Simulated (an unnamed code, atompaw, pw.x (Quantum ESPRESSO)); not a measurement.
From atom to crystal: PAW (atompaw) potential for potassium

atompaw 4.2.0.5 input, output lines left out:

```
K 19
LDA-PW scalarrelativistic loggrid 1500 logderivrange -5 5 251
4 4 0 0 0 0
4 0 1
4 1 0
0 0 0
c
c
v
v
c
v
v
2
2.90 2.20 2.60 2.85
n
n
y
0.05
y
1.45
n
bloechl sinc
3 1 ultrasoft
```

Atomic tests: cutoffs needed: 18 Ry and 25 Ry (the cutoffs (Ry, on a coarse ladder) from which the occupation-weighted sum of valence levels, in a spherical-Bessel basis at the reference potential, stays within 10 and 1 mRy of its value at 400 Ry); ghost test: no extra level below or beside the all-electron valence levels (s, p, d, f tested) (spherical-Bessel basis up to 400 Ry, 20 bohr box); lowest eigenvalue of the overlap operator: 0.61 (s channel).

Crystal test: bcc K in pw.x 7.5, no spin, 9³ k-points, Fermi–Dirac smearing 0.01 Ry, cutoffs 40/400 Ry. The reference is all-electron LAPW (unnamed code) with the same functional, mesh and smearing; V0 and B0 come from Birch–Murnaghan fits to the pressures at five volumes. Errors are pseudo minus all-electron; Δ is the rms difference of the E(V) curves that follow from these fits, minima aligned, over ±6 % about the mean V0. Mesh and smearing are coarse, so the numbers serve the comparison and aren't converged zero-temperature values; the lattice is a test structure that the element need not adopt.

```json
{"V (Å³/atom)": "61.288", "P all-electron (GPa)": "0.23", "P pseudo (GPa)": "0.23"}
{"V (Å³/atom)": "62.901", "P all-electron (GPa)": "0.10", "P pseudo (GPa)": "0.10"}
{"V (Å³/atom)": "64.514", "P all-electron (GPa)": "-0.01", "P pseudo (GPa)": "-0.01"}
{"V (Å³/atom)": "66.127", "P all-electron (GPa)": "-0.12", "P pseudo (GPa)": "-0.12"}
{"V (Å³/atom)": "67.740", "P all-electron (GPa)": "-0.21", "P pseudo (GPa)": "-0.21"}
```

All-electron: a0 = 5.048 Å (V0 = 64.32 Å³/atom), B0 = 4.4 GPa.

Pseudopotential: mean pressure error (GPa): -0.00; a0 (Å): 5.048; a0 error (%): -0.00; B0 error (%): +0.3; Δ (meV/atom): 0.0.

Q: At the middle volume, how do free energy and pressure move when the wave cutoff is lowered (ecutrho held at 400 Ry)?

A:

```json
{"cutoff (Ry)": "18", "shift of F (meV/atom)": "+61.9", "shift of P (GPa)": "-0.84"}
{"cutoff (Ry)": "24", "shift of F (meV/atom)": "+4.7", "shift of P (GPa)": "-0.08"}
{"cutoff (Ry)": "32", "shift of F (meV/atom)": "+0.2", "shift of P (GPa)": "-0.00"}
```

The run at the middle volume (35 k-points, 7 iterations) took about 22 s on one core of a shared host (Intel(R) Xeon(R) Platinum 8488C, 96 threads, 744 GiB, load 64).
